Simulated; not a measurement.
**Structure relaxation of Ba3Te2**

All numbers below come from DFT PBE, scalar-relativistic, plane waves, PAW. Cutoff 420 eV, Γ-centred k mesh, Gaussian smearing, no spin polarisation in the final step.

Ba3Te2 was placed on the sites of a reported Mg3P2 cell (Pn-3m, No. 224), with Te in place of P, Ba in place of Mg, at a guessed volume.

```yaml
crystal:
  lattice:
    - [7.43015, 0.00000, 0.00000]
    - [0.00000, 7.43015, 0.00000]
    - [0.00000, 0.00000, 7.43015]
  atoms:
    - { symbol: Ba, position: [0.00000, 0.50000, 0.50000] }
    - { symbol: Ba, position: [0.00000, 0.50000, 0.00000] }
    - { symbol: Ba, position: [0.50000, 0.00000, 0.50000] }
    - { symbol: Ba, position: [0.00000, 0.00000, 0.50000] }
    - { symbol: Ba, position: [0.50000, 0.00000, 0.00000] }
    - { symbol: Ba, position: [0.50000, 0.50000, 0.00000] }
    - { symbol: Te, position: [0.25000, 0.25000, 0.25000] }
    - { symbol: Te, position: [0.25000, 0.75000, 0.75000] }
    - { symbol: Te, position: [0.75000, 0.75000, 0.25000] }
    - { symbol: Te, position: [0.75000, 0.25000, 0.75000] }
```

Cell and atoms relax at zero pressure; the relaxation can't lower the symmetry of the start. After a coarse first stage the cell is made exact in the group found at 0.06 Å.

The zero of energy is the elements' standard structures at the same level; no fitted shifts are applied.

Question: Describe the relaxed structure.

Answer: It keeps Pn-3m (No. 224). Conventional cell: a = 8.077 Å. Around Ba lie 4 Te at 3.50 Å and 4 Ba at 4.04 Å; around Te lie 6 Ba at 3.50 Å.

```xyz
10
Lattice="8.0767 0.0000 0.0000 0.0000 8.0767 0.0000 0.0000 0.0000 8.0767" Properties=species:S:1:pos:R:3 pbc="T T T"
Ba    0.0000    4.0383    4.0383
Ba    0.0000    4.0383    0.0000
Ba    4.0383    0.0000    4.0383
Ba    0.0000    0.0000    4.0383
Ba    4.0383    0.0000    0.0000
Ba    4.0383    4.0383    0.0000
Te    2.0192    2.0192    2.0192
Te    2.0192    6.0575    6.0575
Te    6.0575    6.0575    2.0192
Te    6.0575    2.0192    6.0575
```

Question: What are its volume, energy, density and gap?

Answer: The volume per atom is 52.69 Å³, the density is 4.21 g/cm³ and the energy over the elements is -1.09 eV/atom. The gap on the 6×6×6 mesh is 0 eV (a metal).

The final run used a 6×6×6 mesh on its 10-atom cell and 0.10 eV smearing. For metals, differences of a few meV/atom aren't resolved. Spin–orbit coupling is left out. A structure relaxed within its symmetry needn't be a true minimum. The steps took of the order of 6 core-minutes in all.